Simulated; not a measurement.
Theory: DFT PBE, scalar-relativistic, plane waves, PAW. Settings: cutoff 420 eV, Γ-centred meshes spaced at most about 0.3 Å⁻¹, and about 0.25 Å⁻¹ or finer for metals (2π included), Gaussian smearing. Spin is collinear in cells that carry moments; the others ran without spin or lost their moments.

Each guess is relaxed in cell and atoms at zero pressure, on a coarse mesh first where it starts far from rest and then on a converged one. The steps can't lower the symmetry of the start, but it can rise. Energies are static (0 K, no zero-point motion).

Two unrelaxed guesses for ZrIn2Se3:

A.

```xyz
6
Lattice="3.7435 0.0000 0.0000 0.0000 3.7435 0.0000 0.0000 0.0000 12.5138" Properties=species:S:1:pos:R:3 pbc="T T T"
Zr    1.8718    1.8718    6.2569
In    1.8718    1.8718   10.6037
In    1.8718    1.8718    1.9101
Se    0.0000    0.0000    0.0000
Se    0.0000    0.0000    8.9418
Se    0.0000    0.0000    3.5721
```

B.

```xyz
6
Lattice="6.8222 0.0000 0.0000 -3.4111 5.9082 0.0000 0.0000 0.0000 3.5680" Properties=species:S:1:pos:R:3 pbc="T T T"
Zr    0.0000    0.0000    0.0000
In    3.4111    1.9694    0.0000
In    0.0000    3.9388    0.0000
Se    1.7056    2.9541    1.7840
Se    3.4111    0.0000    1.7840
Se   -1.7056    2.9541    1.7840
```

Problem. Do they relax into the same structure? If not, which is lower?

Solution. No. A ends lower, by 0.92 eV/atom. A: P4/mmm at 29.2 Å³/atom → P4/mmm at 23.1 Å³/atom; B: P6/mmm at 24.0 Å³/atom → P6/mmm at 27.9 Å³/atom. Counting Se atoms around In and Zr (those within 1.25 times the shortest such distance or 1.15 times the sum of covalent radii, 1.27 where that leaves under three; a plus sign parts nearer from farther groups; the shortest distance is added where it exceeds 1.18 times the sum of covalent radii), the end of A has Zr 8, In 4+4 and the end of B has Zr 12 from 4.1 Å, In 6. End of A. Conventional cell: a = 3.517 Å, c = 11.223 Å. Zr has 8 Se at 2.91 Å, 4 Zr at 3.52 Å and 2 In at 3.81 Å; In has 4 Se at 3.07 Å, 4 Se at 3.38 Å, 5 In at 3.52–3.60 Å and 1 Zr at 3.81 Å; around Se on a site of symmetry 4/mmm lie 8 In at 3.07 Å and 4 Se at 3.52 Å; 1 more site not described. End of B. Conventional cell: a = 7.263 Å, c = 3.670 Å. Zr is surrounded by 2 Zr at 3.67 Å, 12 Se at 4.07 Å and 6 In at 4.19 Å; In has 6 Se at 2.79 Å, 2 In at 3.67 Å, 3 In at 4.19 Å and 3 Zr at 4.19 Å; Se is surrounded by 4 In at 2.79 Å, 6 Se at 3.63–3.67 Å and 4 Zr at 4.07 Å.

Ends held by symmetry can be saddle points. The magnetic state reached may not be the lowest. Some structure types and database cells were kept out of the candidates from the start, so a known form may be missing.
